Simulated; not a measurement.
CaS (Fm-3m): G0W0 and the choice of datasets

```xyz
2
Lattice="0.0000 2.7454 2.7454 2.7454 0.0000 2.7454 2.7454 2.7454 0.0000" Properties=species:S:1:pos:R:3 pbc="T T T"
Ca    0.0000    0.0000    0.0000
S     2.7454    2.7454    2.7454
```

Held fixed:

| Property | Result |
| --- | --- |
| orbitals | PBE |
| k mesh | 4×4×4 |
| empty bands | 266 |
| response cutoff | 200 eV |
| frequencies | plasmon pole, fitted at 0 and 16.33i eV |
| q → 0 term | analytic weight of Carrier, Rohra and Görling |
| band sums | cut at the band count |

The gap is read from Γ to k = (0, -0.5, -0.5), linearised, between the Kohn-Sham band edges among the points solved. The direct gap is read between the top filled and lowest empty Kohn-Sham band at Γ. ε∞ is the electronic dielectric constant on this mesh.

(1) Taking all-electron, 3300 eV as the reference, which of the others (hard PAW, 700 eV; hand-made PAW, accurate, 620 eV; hand-made PAW, 520 eV; JTH PAW, 700 eV; soft PAW (1st gen.), 420 eV; norm-conserving, 925 eV) gives the gap farthest from it?

## Answers

(1) Farthest from all-electron, 3300 eV in the G0W0 gap: JTH PAW, 700 eV (+0.21 eV). The nearest differs by 0.013 eV.

| datasets, wave cutoff | KS gap (eV) | G0W0 gap (eV) | direct at Γ (eV) | ε∞ |
| --- | --- | --- | --- | --- |
| all-electron, 3300 eV | 2.06 | 3.71 | 6.19 | 5.5 |
| hard PAW, 700 eV | 2.06 | 3.70 | 6.18 | 5.5 |
| hand-made PAW, accurate, 620 eV | 2.06 | 3.69 | 6.16 | 5.5 |
| hand-made PAW, 520 eV | 2.06 | 3.69 | 6.16 | 5.5 |
| JTH PAW, 700 eV | 2.06 | 3.92 | 6.43 | 5.5 |
| soft PAW (1st gen.), 420 eV | 2.06 | 3.76 | 6.28 | 5.5 |
| norm-conserving, 925 eV | 2.07 | 3.90 | 6.36 | 5.5 |

The cell is a model at fixed atoms and needn't be the relaxed known crystal. Soft PAW datasets can miss an all-electron G0W0 gap by more than 5 %. With norm-conserving pseudopotentials the core–valence exchange is only approximate, which can shift gaps by tenths of an eV and RPA lattice constants by most of a per cent. Points k are given in fractions of the reciprocal vectors. The mesh is coarse, so these are values at the stated settings, not converged ones. Band sums or response are cut, so the gap isn't at its basis limit. The gap is read on the mesh, and the crystal's band edges can lie off it. Meshes this coarse can overestimate the dielectric constant by a tenth and more.
